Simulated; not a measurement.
# Al2ZnO4: a short molecular-dynamics run

Aim: set Al2ZnO4 (a slab, 14 atoms, not relaxed) in motion for 20 steps of 0.5 fs under a Langevin thermostat at 2000 K, and see how temperature, energy and positions respond.

All numbers below are computed with an electronic-structure code (DFT PBE, plane waves, PAW, scalar-relativistic, no spin polarisation).

### Step 1. The starting structure

The cell holds 14 atoms (Al4O8Zn2): a = 5.653 Å, b = 5.689 Å, c = 16.308 Å, α = 90.00°, β = 90.00°, γ = 59.21°.

Structure file:

```
CELL_PARAMETERS angstrom
5.65291 0.00000 0.00000
2.91170 -4.88711 0.00000
0.00000 0.00000 16.30797
ATOMIC_POSITIONS crystal
Zn 0.30865 0.29900 0.14115
Zn 0.95956 0.97428 0.07443
Al 0.80750 0.77455 0.25228
Al 0.64392 0.61733 0.10850
Al 0.31122 0.76662 0.25530
Al 0.81160 0.28421 0.25179
O 0.47381 0.47530 0.18693
O 0.95650 0.97035 0.19445
O 0.92908 0.47569 0.18242
O 0.77118 0.33902 0.03493
O 0.30365 0.30054 0.02894
O 0.78720 0.77482 0.03693
O 0.50335 0.91171 0.18686
O 0.33759 0.77966 0.03791
```

### Step 2. Dynamics

Input file input.yaml:

```yaml
crystal:
  lattice:
    - [5.652906, 0.0, 0.0]
    - [2.911703, -4.887109, 0.0]
    - [0.0, 0.0, 16.307974]
  atoms:
    - { symbol: Zn, position: [0.30865, 0.299, 0.141154] }
    - { symbol: Zn, position: [0.959555, 0.97428, 0.074433] }
    - { symbol: Al, position: [0.807497, 0.774549, 0.252275] }
    - { symbol: Al, position: [0.643921, 0.617333, 0.108502] }
    - { symbol: Al, position: [0.31122, 0.766615, 0.255304] }
    - { symbol: Al, position: [0.811604, 0.284206, 0.251793] }
    - { symbol: O, position: [0.47381, 0.475304, 0.18693] }
    - { symbol: O, position: [0.956497, 0.970345, 0.194447] }
    - { symbol: O, position: [0.929081, 0.475691, 0.18242] }
    - { symbol: O, position: [0.771178, 0.339015, 0.034928] }
    - { symbol: O, position: [0.303653, 0.300543, 0.028939] }
    - { symbol: O, position: [0.7872, 0.774824, 0.036934] }
    - { symbol: O, position: [0.50335, 0.911709, 0.18686] }
    - { symbol: O, position: [0.337585, 0.77966, 0.037906] }
kpoints:
  mp_grid: { grid: [3, 3, 1] }
magnetization:
  spin_polarized: false
scf:
  occupations: { method: cold, width: 0.15 }
hamiltonian:
  pseudopotentials: { kind: paw }
  xc: pbe
basis:
  ecutwfc: 420
md:
  timestep: 0.5
  n_steps: 20
  ensemble: nvt_langevin
  temperature: 2000.0
  initial_velocities: maxwell_boltzmann
  seed: 617531
```

Launch:

```
> dft run input.yaml --threads 2 --pin off --max-ram 2560MiB --backend cpu --events-out ev --progress --plain --runs-dir out
```

The program printed, shortened:

```text
Warning: md: disabling space-group detection — thermal motion breaks the input geometry's symmetry, so no spatial operation reduces the k-mesh or symmetrises the density; time reversal is kept, so that k and −k are solved as one point where they differ and the mesh holds both, and exact [...]
Warning: RAYON_NUM_THREADS=2 ignored (pool sized by the plan → 2); use --threads N
[...]
Pseudopotentials: kind: paw
Pseudopotential: Zn, paw, valence charge 12, recommended cutoff 420 eV (normal), Zn.paw
Pseudopotential: Al, paw, valence charge 3, recommended cutoff 420 eV (normal), Al.paw
Pseudopotential: O, paw, valence charge 6, recommended cutoff 420 eV (normal), O.paw
Functional definition: PBE
[...]
Crystal: 14 atoms, lattice volume = 450.530 Å³
Basis set: ecut = 420 eV, 8837 PW (Γ), exchange–correlation on 80×80×240 points (8 copies of the dense FFT grid, shifted against one another)
Bands: 56, of which v1, the nominal top of the filled ones, is band 42 counted from 1 (41 counted from 0)
Symmetry: 1 space group operations
k-points: 5 of 9 (time reversal used)
[...]
SCF iter   1: F=—  HF=-13322.732692 eV  |F-HF|=—  |Δ(HF+E_count)|=         —  Δρ=2.37e-2  dr2=1.37e1  ethr=1.77e-3  ⟨swp⟩=8.8  Hψ=1551  notcnv=0  defer=18
[...]
md step     0: t =     0.00 fs  T =  1857.1 K  F+E_penalty+E_count = -13322.26752031 eV  E_kin = 3.360760 eV  (17 SCF iters)
[...]
SCF iter   4: F=—  HF=-13322.245473 eV  |F-HF|=—  |Δ(HF+E_count)|=   1.79e-4  S|Δr|=    0.00e0  Δρ=2.86e-4  dr2=3.48e-4  ethr=2.96e-6  ⟨swp⟩=1.2  Hψ=314  notcnv=0
```

### Step 3. The log goes on

The log, continued, shortened:

```text
SCF iter   5: F=—  HF=-13322.245599 eV  |F-HF|=—  |Δ(HF+E_count)|=   1.26e-4  S|Δr|=    0.00e0  Δρ=1.39e-4  dr2=9.99e-5  ethr=4.14e-7  ⟨swp⟩=1.0  Hψ=280  notcnv=0
[...]
md step     1: t =     0.50 fs  T =  1898.3 K  F+E_penalty+E_count = -13322.24576348 eV  E_kin = 3.435316 eV  (11 SCF iters)
[...]
md step     6: t =     3.00 fs  T =  1673.5 K  F+E_penalty+E_count = -13322.10664468 eV  E_kin = 3.028485 eV  (7 SCF iters)
[...]
md step    11: t =     5.50 fs  T =  1468.2 K  F+E_penalty+E_count = -13321.99187678 eV  E_kin = 2.656919 eV  (7 SCF iters)
[...]
md step    16: t =     8.00 fs  T =  1422.2 K  F+E_penalty+E_count = -13321.95202354 eV  E_kin = 2.573583 eV  (7 SCF iters)
[...]
md step    19: t =     9.50 fs  T =  1510.0 K  F+E_penalty+E_count = -13321.98206164 eV  E_kin = 2.732639 eV  (7 SCF iters)
[...]
Free energy (F): -13321.997962 eV
[...]
E sigma→0 (E₀):  -13321.995179 eV
Entropy (-TS):   -0.008348 eV (-0.596 meV/atom)
Fermi energy:    -1.966048 eV
Step filling:    the computed levels leave a gap of 0.0416 eV = 0.3 smearing widths at the electron count; against every level under it full and every level over it empty, smearing changes F+E_penalty+E_count by +0.113 meV and its σ→0 estimate by +2.896 meV
[...]
--- Forces (eV/Å), atoms counted from 1 ---
  atom   1  Zn     0.96607345     0.64873368    -0.97784916
  atom   2  Zn    -0.16775336     0.65962241    -2.20584096
  atom   3  Al     0.45089887     0.33094502    -0.08402911
  atom   4  Al    -3.24382967     0.16899071    -5.10671208
  atom   5  Al    -0.71522491    -1.04940090    -0.03681358
  atom   6  Al     0.46629893    -0.43681983    -0.09380983
  atom   7  O      0.60590584     0.40211093     1.02857866
  atom   8  O      0.60668060    -0.11981727     0.95991392
[...]
--- MD trajectory: 20 steps, t = 0.0 → 10.0 fs ---
  final state: T = 1493.7 K   F+E_penalty+E_count = -13321.99796157 eV   E_kin = 2.703052 eV
```

Wall time 2.1 min (2 threads of an Arm CPU, shared host); peak memory 0.73 GiB.

### Step 4. Frames and traces

One step in 2; energies are changes from step 0; msd is the mean square displacement from the start, the centre of mass held:

```
time (fs)  T (K)  potential energy change (meV/atom)  msd O (Å²)  msd Al (Å²)  msd Zn (Å²)
      0.0   1857                                 0.0       0.000        0.000        0.000
      1.0   2007                                 3.4       0.000        0.000        0.000
      2.0   1762                                 7.3       0.001        0.001        0.000
      3.0   1674                                11.5       0.002        0.002        0.001
      4.0   1565                                15.3       0.004        0.003        0.002
      5.0   1508                                18.2       0.006        0.004        0.003
      6.0   1455                                20.8       0.008        0.005        0.004
      7.0   1367                                22.2       0.011        0.006        0.005
      8.0   1422                                22.5       0.013        0.008        0.007
      9.0   1462                                21.3       0.016        0.009        0.009
     10.0   1494                                19.3       0.020        0.010        0.011
```

time (fs), T (K) and a bar:
```
      0.0       1857 #######################
      0.5       1898 #########################
      1.0       2007 ##############################
      1.5       1906 #########################
      2.0       1762 ###################
      2.5       1718 ################
      3.0       1674 ##############
      3.5       1653 #############
      4.0       1565 #########
      4.5       1497 ######
      5.0       1508 #######
      5.5       1468 #####
      6.0       1455 ####
      6.5       1429 ###
      7.0       1367 
      7.5       1397 #
      8.0       1422 ###
      8.5       1387 #
      9.0       1462 ####
      9.5       1510 #######
     10.0       1494 ######
```

### Step 5. Frames from the trajectory

Positions (Å) and forces (eV/Å):

```xyz
14
Lattice="5.653 0.000 0.000 2.912 -4.887 0.000 0.000 0.000 16.308" Properties=species:S:1:pos:R:3:forces:R:3 pbc="T T T" time_fs=1.5 T=1906 dE=0.0751
Zn    2.607   -1.455    2.312   -0.586    1.008   -1.207
Zn    8.258   -4.763    1.196   -0.029    0.449   -2.865
Al    6.812   -3.794    4.121    0.314   -0.015   -0.670
Al    5.462   -3.025    1.793   -0.981   -0.958   -4.694
Al    4.000   -3.740    4.162    0.076   -1.017   -0.696
Al    5.419   -1.386    4.098    0.068   -0.809   -0.637
O     4.076   -2.322    3.049    1.421    0.098    1.833
O     8.225   -4.719    3.174    0.310    0.734    1.930
O     6.660   -2.336    2.954    0.227    1.067    2.638
O     5.345   -1.653    0.550   -0.179    0.001    1.013
O     2.599   -1.471    0.497    0.095   -0.016   -0.698
O     6.677   -3.797    0.604    0.227   -0.037    0.877
O     5.487   -4.466    3.056   -1.108   -0.568    2.043
O     4.180   -3.818    0.614    0.144    0.062    1.135
14
Lattice="5.653 0.000 0.000 2.912 -4.887 0.000 0.000 0.000 16.308" Properties=species:S:1:pos:R:3:forces:R:3 pbc="T T T" time_fs=3.0 T=1674 dE=0.1609
Zn    2.600   -1.447    2.322   -0.288    0.915   -1.063
Zn    8.254   -4.763    1.179   -0.058    0.533   -2.706
Al    6.804   -3.802    4.128    0.378    0.064   -0.599
Al    5.485   -3.033    1.814   -1.515   -0.802   -5.208
Al    4.007   -3.732    4.161   -0.058   -1.103   -0.593
Al    5.423   -1.383    4.090    0.141   -0.677   -0.607
O     4.091   -2.317    3.050    1.323    0.201    1.711
O     8.218   -4.696    3.182    0.372    0.497    1.776
O     6.678   -2.344    2.936    0.065    1.043    2.991
O     5.341   -1.647    0.533   -0.170   -0.310    1.226
O     2.609   -1.473    0.519    0.178    0.001   -0.966
O     6.647   -3.808    0.608    0.440   -0.190    0.792
O     5.472   -4.481    3.068   -0.957   -0.327    2.045
O     4.186   -3.824    0.616    0.149    0.153    1.201
14
Lattice="5.653 0.000 0.000 2.912 -4.887 0.000 0.000 0.000 16.308" Properties=species:S:1:pos:R:3:forces:R:3 pbc="T T T" time_fs=4.5 T=1497 dE=0.2343
Zn    2.594   -1.440    2.331    0.007    0.831   -1.001
Zn    8.250   -4.763    1.162   -0.098    0.596   -2.555
Al    6.797   -3.808    4.135    0.428    0.153   -0.516
Al    5.505   -3.043    1.829   -2.036   -0.672   -5.541
Al    4.016   -3.726    4.160   -0.197   -1.148   -0.485
Al    5.427   -1.380    4.081    0.203   -0.594   -0.544
O     4.105   -2.312    3.055    1.209    0.279    1.580
O     8.212   -4.676    3.194    0.416    0.327    1.590
O     6.694   -2.350    2.920   -0.070    0.971    3.298
O     5.340   -1.642    0.515   -0.170   -0.527    1.394
O     2.620   -1.472    0.535    0.262    0.022   -1.131
O     6.617   -3.818    0.611    0.688   -0.371    0.682
O     5.456   -4.494    3.085   -0.771   -0.095    1.992
O     4.192   -3.830    0.622    0.128    0.228    1.236
14
Lattice="5.653 0.000 0.000 2.912 -4.887 0.000 0.000 0.000 16.308" Properties=species:S:1:pos:R:3:forces:R:3 pbc="T T T" time_fs=5.5 T=1468 dE=0.2756
Zn    2.590   -1.435    2.336    0.202    0.785   -0.956
Zn    8.247   -4.762    1.151   -0.119    0.625   -2.472
Al    6.791   -3.811    4.139    0.461    0.199   -0.441
Al    5.518   -3.050    1.837   -2.339   -0.575   -5.673
Al    4.020   -3.725    4.160   -0.277   -1.121   -0.432
Al    5.431   -1.378    4.073    0.241   -0.558   -0.482
O     4.117   -2.308    3.058    1.107    0.305    1.515
O     8.210   -4.664    3.203    0.431    0.229    1.463
O     6.705   -2.354    2.912   -0.181    0.920    3.438
O     5.342   -1.639    0.505   -0.163   -0.631    1.483
O     2.630   -1.472    0.545    0.318    0.033   -1.235
O     6.598   -3.827    0.613    0.850   -0.496    0.606
O     5.443   -4.501    3.097   -0.626    0.012    1.936
O     4.195   -3.832    0.626    0.097    0.272    1.249
14
Lattice="5.653 0.000 0.000 2.912 -4.887 0.000 0.000 0.000 16.308" Properties=species:S:1:pos:R:3:forces:R:3 pbc="T T T" time_fs=7.0 T=1367 dE=0.3111
Zn    2.585   -1.430    2.346    0.485    0.743   -0.921
Zn    8.242   -4.759    1.135   -0.137    0.646   -2.366
Al    6.782   -3.817    4.143    0.498    0.246   -0.320
Al    5.534   -3.059    1.844   -2.720   -0.398   -5.698
Al    4.028   -3.723    4.161   -0.407   -1.080   -0.339
Al    5.438   -1.375    4.060    0.301   -0.515   -0.365
O     4.134   -2.301    3.064    0.959    0.327    1.412
O     8.206   -4.646    3.219    0.454    0.111    1.283
O     6.724   -2.362    2.906   -0.434    0.800    3.552
O     5.343   -1.635    0.493   -0.150   -0.726    1.591
O     2.642   -1.473    0.560    0.389    0.037   -1.371
O     6.571   -3.839    0.618    1.118   -0.687    0.456
O     5.423   -4.512    3.113   -0.382    0.174    1.841
O     4.198   -3.833    0.636    0.027    0.320    1.246
14
Lattice="5.653 0.000 0.000 2.912 -4.887 0.000 0.000 0.000 16.308" Properties=species:S:1:pos:R:3:forces:R:3 pbc="T T T" time_fs=8.5 T=1387 dE=0.3084
Zn    2.579   -1.423    2.355    0.724    0.699   -0.927
Zn    8.236   -4.755    1.117   -0.158    0.650   -2.280
Al    6.774   -3.822    4.148    0.492    0.285   -0.201
Al    5.547   -3.068    1.847   -2.992   -0.165   -5.521
Al    4.035   -3.718    4.159   -0.546   -1.080   -0.192
Al    5.446   -1.371    4.047    0.385   -0.483   -0.221
O     4.149   -2.292    3.075    0.792    0.363    1.230
O     8.200   -4.631    3.236    0.508    0.014    1.107
O     6.741   -2.372    2.906   -0.737    0.689    3.540
O     5.345   -1.633    0.481   -0.136   -0.753    1.699
O     2.652   -1.473    0.574    0.439    0.031   -1.445
O     6.546   -3.846    0.623    1.435   -0.912    0.256
O     5.402   -4.521    3.130   -0.136    0.315    1.724
O     4.202   -3.831    0.650   -0.070    0.347    1.232
14
Lattice="5.653 0.000 0.000 2.912 -4.887 0.000 0.000 0.000 16.308" Properties=species:S:1:pos:R:3:forces:R:3 pbc="T T T" time_fs=10.0 T=1494 dE=0.2696
Zn    2.571   -1.416    2.364    0.966    0.649   -0.978
Zn    8.231   -4.750    1.100   -0.168    0.660   -2.206
Al    6.765   -3.827    4.153    0.451    0.331   -0.084
Al    5.559   -3.075    1.841   -3.244    0.169   -5.107
Al    4.044   -3.717    4.157   -0.715   -1.049   -0.037
Al    5.454   -1.367    4.035    0.466   -0.437   -0.094
O     4.162   -2.284    3.092    0.606    0.402    1.029
O     8.191   -4.613    3.256    0.607   -0.120    0.960
O     6.757   -2.383    2.911   -1.081    0.567    3.438
O     5.345   -1.630    0.471   -0.120   -0.764    1.793
O     2.661   -1.473    0.585    0.481    0.019   -1.447
O     6.522   -3.855    0.629    1.832   -1.185   -0.027
O     5.380   -4.530    3.148    0.128    0.410    1.556
O     4.207   -3.829    0.664   -0.210    0.349    1.205
```

### Step 6. Outcome

```
                             quantity                             value
                               length                20 steps of 0.5 fs
     temperature, first and last step                   1857 and 1494 K
             temperature, second half  mean 1445 K, from 1367 to 1510 K
        potential energy, second half       +21 meV/atom from the start
mean square displacement, second half    O 0.012, Al 0.007, Zn 0.006 Å²
```

**Reading.** Against a set 2000 K the second half averages 1445 K with a spread of 47 K (in equilibrium 14 atoms would scatter by about 436 K, over a far longer run). The farthest move is 0.20 Å, against a mean nearest distance of 1.8 Å at the start: no atom has changed site so far. Averages from a run of 10 fs with 14 atoms are rough.
